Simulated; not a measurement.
A relaxation computed with an electronic-structure code, from input to last step.

```yaml
crystal:
  lattice:
    - [-3.64263438, -3.64263438, 0.0]
    - [0.0, 3.64263438, 3.64263438]
    - [-3.64263438, 3.64263438, -3.64263438]
  atoms:
    - { symbol: Ti, position: [0.5056185189, 0.9999888429, 0.0031672116] }
    - { symbol: Ti, position: [0.1716135422, 0.3319166585, 0.3322966667] }
    - { symbol: Mn, position: [0.6677758982, 0.3353674367, 0.3352306184], spin: -4.0 }
    - { symbol: Mn, position: [0.3355625963, 0.6721403255, 0.6664710938], spin: 4.0 }
    - { symbol: Co, position: [0.0063985629, 0.0067634961, 0.0031909974], spin: 3.0 }
    - { symbol: Co, position: [0.8291551244, 0.168759639, 0.6700024226], spin: 3.0 }
    - { symbol: Co, position: [0.3418810199, 0.1647868629, 0.6683931279], spin: 3.0 }
    - { symbol: Co, position: [0.5112637896, 0.5029457498, 0.0052595298], spin: 3.0 }
    - { symbol: Co, position: [0.9971355523, 0.4968157174, 0.0015009737], spin: 3.0 }
    - { symbol: Co, position: [0.8371110315, 0.6682703867, 0.6694093774], spin: 3.0 }
    - { symbol: Co, position: [0.6659244442, 0.8305706984, 0.3353461773], spin: 3.0 }
    - { symbol: Co, position: [0.164894996, 0.8336449742, 0.3325242257], spin: 3.0 }
  symmetry: { detect: false }
basis:
  ecutwfc: 420
kpoints:
  mp_grid: { grid: [3, 3, 2], shift: [0.0, 0.0, 0.5] }
hamiltonian:
  xc: pbe
scf:
  occupations: { method: gaussian, width: 0.1 }
  lower_state_search: "off"
output:
  forces: true
  stress: true
  eigenvalues: true
  populations: true
magnetization:
  spin_polarized: true
relax:
  adjacent_minimum: "off"
  f_tol: 0.04
  max_steps: 50
  cell: { stress_tol: 0.3 }
```

```bash
dft run input.yaml --threads 4 --pin off --max-ram 9216MiB --backend cpu --events-out ev --progress --plain --runs-dir out
```

All numbers below come from DFT PBE, scalar-relativistic, plane waves, PAW.

Of 8 frames 8 are shown, positions in Å and forces in eV/Å; the SCF threshold varies from step to step. Steps run on the plane waves of an earlier cell, with a Pulay correction in the pressure. The basis is chosen afresh for the last frame, the zero of the energies, and at times for earlier ones too; energy and pressure step there, also at an unchanged geometry. The mark taken_back stands on steps that the optimiser undid.

```xyz
12
Lattice="-3.6426 -3.6426 0.0000 0.0000 3.6426 3.6426 -3.6426 3.6426 -3.6426" Properties=species:S:1:pos:R:3:forces:R:3 pbc="T T T" step=1 free_energy_over_end_meV_per_atom=42.05 pressure_GPa=-7.52
Ti   -1.8533    1.8123    3.6311    0.1469    0.0279   -0.2843
Ti   -1.8356    1.7944   -0.0014    0.4943   -0.1026    0.0608
Mn   -3.6536    0.0103    0.0005   -0.8458    0.5566   -0.1375
Mn   -3.6500    3.6537    0.0207   -0.0029   -0.1412   -0.2024
Co   -0.0349    0.0130    0.0130    0.4009   -0.4794    0.1458
Co   -5.4609    0.0350   -1.8258   -0.3033   -0.3184    0.0592
Co   -3.6801    1.7896   -1.8345    0.1781    0.4310    0.0901
Co   -1.8815   -0.0111    1.8129    0.2856   -0.3641    0.2975
Co   -3.6377   -1.8170    1.8043    0.1940   -0.0754    0.3802
Co   -5.4877    1.8234   -0.0041   -0.1096    0.2144   -0.0091
Co   -3.6473    1.8213    1.8039   -0.3521    0.0326   -0.1148
Co   -1.8119    3.6473    1.8254   -0.0861    0.2185   -0.2856
12
Lattice="-3.6116 -3.6125 0.0004 -0.0062 3.6182 3.5659 -3.6364 3.6376 -3.5791" Properties=species:S:1:pos:R:3:forces:R:3 pbc="T T T" step=2 free_energy_over_end_meV_per_atom=14.79 pressure_GPa=-3.82
Ti   -1.8406    1.8085    3.5371   -0.0229    0.1276   -0.1955
Ti   -1.8007    1.7771    0.0056    0.3048   -0.1346    0.1094
Mn   -3.6725    0.0504   -0.0089   -0.4580    0.3500   -0.0482
Mn   -3.6401    3.6360    0.0045    0.0488   -0.1421   -0.1163
Co   -0.0109   -0.0111    0.0164    0.3009   -0.3442   -0.0137
Co   -5.4457    0.0410   -1.7937   -0.1897   -0.2614    0.0515
Co   -3.6605    1.8112   -1.7988    0.1586    0.2787    0.0685
Co   -1.8533   -0.0244    1.7811    0.1190   -0.2678    0.2498
Co   -3.5982   -1.8029    1.7796    0.1379    0.0594    0.3036
Co   -5.4706    1.8399   -0.0113   -0.0472    0.1147    0.0068
Co   -3.6445    1.8208    1.7587   -0.2729    0.0547   -0.1515
Co   -1.8219    3.6406    1.7726   -0.0794    0.1651   -0.2645
12
Lattice="-3.6061 -3.6054 0.0008 0.0026 3.6019 3.4165 -3.6483 3.6484 -3.4656" Properties=species:S:1:pos:R:3:forces:R:3 pbc="T T T" step=3 free_energy_over_end_meV_per_atom=3.49 pressure_GPa=4.09
Ti   -1.8460    1.8265    3.3561   -0.0678    0.0200    0.0889
Ti   -1.7409    1.7346    0.0309   -0.0302   -0.1077    0.0553
Mn   -3.7322    0.1076   -0.0245    0.1216   -0.0289   -0.1143
Mn   -3.6348    3.6136   -0.0332    0.0051    0.0245    0.0874
Co    0.0422   -0.0620    0.0036   -0.1566    0.2052    0.0620
Co   -5.4698    0.0174   -1.7377    0.0206    0.0976   -0.0007
Co   -3.6438    1.8506   -1.7388   -0.0396   -0.0830    0.0134
Co   -1.8272   -0.0667    1.7384    0.0305    0.1299   -0.0081
Co   -3.5633   -1.7883    1.7474   -0.0525   -0.1223   -0.0807
Co   -5.4758    1.8536   -0.0337    0.1007   -0.1105   -0.0416
Co   -3.6820    1.8274    1.6489    0.1397    0.0643   -0.0566
Co   -1.8472    3.6612    1.6459   -0.0717   -0.0892   -0.0049
12
Lattice="-3.6200 -3.6209 -0.0005 -0.0049 3.6263 3.4675 -3.6625 3.6629 -3.4991" Properties=species:S:1:pos:R:3:forces:R:3 pbc="T T T" step=4 free_energy_over_end_meV_per_atom=-0.13 pressure_GPa=-0.64
Ti   -1.8724    1.8549    3.4184    0.0244   -0.0243    0.0655
Ti   -1.7419    1.7266    0.0382    0.0001    0.0007   -0.0327
Mn   -3.7452    0.1094   -0.0384    0.0030   -0.0098    0.0134
Mn   -3.6513    3.6348   -0.0132   -0.0076    0.0145   -0.0044
Co    0.0303   -0.0493    0.0093   -0.0226    0.0246    0.0017
Co   -5.4956    0.0240   -1.7573    0.0127    0.0047    0.0238
Co   -3.6580    1.8584   -1.7555   -0.0288   -0.0010    0.0078
Co   -1.8435   -0.0502    1.7800   -0.0023    0.0128   -0.0371
Co   -3.5882   -1.7979    1.7810   -0.0123    0.0224   -0.0379
Co   -5.4951    1.8607   -0.0263    0.0153   -0.0279   -0.0215
Co   -3.6898    1.8417    1.6651    0.0049   -0.0147    0.0131
Co   -1.8571    3.6736    1.6659    0.0131   -0.0020    0.0082
12
Lattice="-3.6208 -3.6207 0.0002 0.0025 3.6181 3.4638 -3.6503 3.6504 -3.4985" Properties=species:S:1:pos:R:3:forces:R:3 pbc="T T T" step=5 free_energy_over_end_meV_per_atom=-0.35 pressure_GPa=0.07
Ti   -1.8617    1.8436    3.4250   -0.0050    0.0056    0.0198
Ti   -1.7372    1.7205    0.0301   -0.0039    0.0018   -0.0111
Mn   -3.7382    0.1007   -0.0382    0.0004   -0.0023    0.0010
Mn   -3.6389    3.6227   -0.0157    0.0003   -0.0066    0.0041
Co    0.0291   -0.0460    0.0111   -0.0112    0.0092   -0.0222
Co   -5.4862    0.0116   -1.7548    0.0010    0.0128    0.0005
Co   -3.6515    1.8492   -1.7549    0.0042   -0.0121    0.0038
Co   -1.8407   -0.0488    1.7754   -0.0119   -0.0047    0.0129
Co   -3.5902   -1.7963    1.7760    0.0147    0.0025    0.0076
Co   -5.4811    1.8425   -0.0313    0.0065   -0.0020   -0.0012
Co   -3.6761    1.8294    1.6644   -0.0076   -0.0143   -0.0098
Co   -1.8464    3.6588    1.6642    0.0126    0.0101   -0.0053
12
Lattice="-3.6168 -3.6169 0.0001 -0.0030 3.6198 3.4633 -3.6532 3.6534 -3.4939" Properties=species:S:1:pos:R:3:forces:R:3 pbc="T T T" step=6 free_energy_over_end_meV_per_atom=-0.27 pressure_GPa=0.09 taken_back
Ti   -1.8691    1.8519    3.4334    0.0194   -0.0192   -0.0136
Ti   -1.7390    1.7220    0.0189    0.0211   -0.0212    0.0274
Mn   -3.7339    0.1001   -0.0472   -0.0239    0.0238    0.0406
Mn   -3.6471    3.6302   -0.0026    0.0098   -0.0104   -0.0400
Co    0.0276   -0.0447    0.0085   -0.0034    0.0036    0.0056
Co   -5.4884    0.0205   -1.7462   -0.0114   -0.0083   -0.0238
Co   -3.6544    1.8546   -1.7462    0.0083    0.0116   -0.0238
Co   -1.8403   -0.0437    1.7810   -0.0112    0.0112   -0.0149
Co   -3.5903   -1.7937    1.7811   -0.0114    0.0114   -0.0150
Co   -5.4848    1.8510   -0.0262    0.0125   -0.0122   -0.0051
Co   -3.6737    1.8288    1.6560   -0.0139   -0.0042    0.0311
Co   -1.8458    3.6567    1.6560    0.0042    0.0140    0.0314
12
Lattice="-3.6170 -3.6171 0.0001 -0.0020 3.6190 3.4655 -3.6531 3.6533 -3.4978" Properties=species:S:1:pos:R:3:forces:R:3 pbc="T T T" step=7 free_energy_over_end_meV_per_atom=-0.38 pressure_GPa=-0.01
Ti   -1.8646    1.8481    3.4307   -0.0042    0.0008    0.0012
Ti   -1.7392    1.7222    0.0289    0.0038   -0.0044   -0.0009
Mn   -3.7378    0.1037   -0.0386   -0.0037    0.0036    0.0032
Mn   -3.6431    3.6255   -0.0139    0.0034    0.0005    0.0035
Co    0.0273   -0.0447    0.0089    0.0006    0.0024   -0.0040
Co   -5.4857    0.0181   -1.7544    0.0028   -0.0018    0.0008
Co   -3.6516    1.8514   -1.7544   -0.0031    0.0005   -0.0011
Co   -1.8416   -0.0453    1.7787   -0.0032   -0.0026    0.0011
Co   -3.5885   -1.7932    1.7786    0.0001    0.0071    0.0024
Co   -5.4817    1.8481   -0.0298    0.0015   -0.0044   -0.0009
Co   -3.6780    1.8319    1.6648   -0.0001    0.0004   -0.0023
Co   -1.8493    3.6612    1.6646    0.0021   -0.0020   -0.0030
12
Lattice="-3.6170 -3.6171 0.0001 -0.0020 3.6190 3.4655 -3.6531 3.6533 -3.4978" Properties=species:S:1:pos:R:3:forces:R:3 pbc="T T T" step=8 free_energy_over_end_meV_per_atom=0.00 pressure_GPa=-0.03
Ti   -1.8646    1.8481    3.4307   -0.0042    0.0008    0.0013
Ti   -1.7392    1.7222    0.0289    0.0038   -0.0044   -0.0010
Mn   -3.7378    0.1037   -0.0386   -0.0037    0.0037    0.0031
Mn   -3.6431    3.6255   -0.0139    0.0034    0.0005    0.0035
Co    0.0273   -0.0447    0.0089    0.0006    0.0025   -0.0041
Co   -5.4857    0.0181   -1.7544    0.0028   -0.0019    0.0007
Co   -3.6516    1.8514   -1.7544   -0.0030    0.0005   -0.0011
Co   -1.8416   -0.0453    1.7787   -0.0033   -0.0026    0.0012
Co   -3.5885   -1.7932    1.7786    0.0001    0.0072    0.0025
Co   -5.4817    1.8481   -0.0298    0.0016   -0.0045   -0.0008
Co   -3.6780    1.8319    1.6648   -0.0002    0.0004   -0.0023
Co   -1.8493    3.6612    1.6646    0.0021   -0.0019   -0.0030
```

The run took 2.3 min on 4 threads of Intel(R) Xeon(R) 6975P-C (Granite Rapids), on a shared host, peak memory 0.93 GiB.

The k mesh is coarse.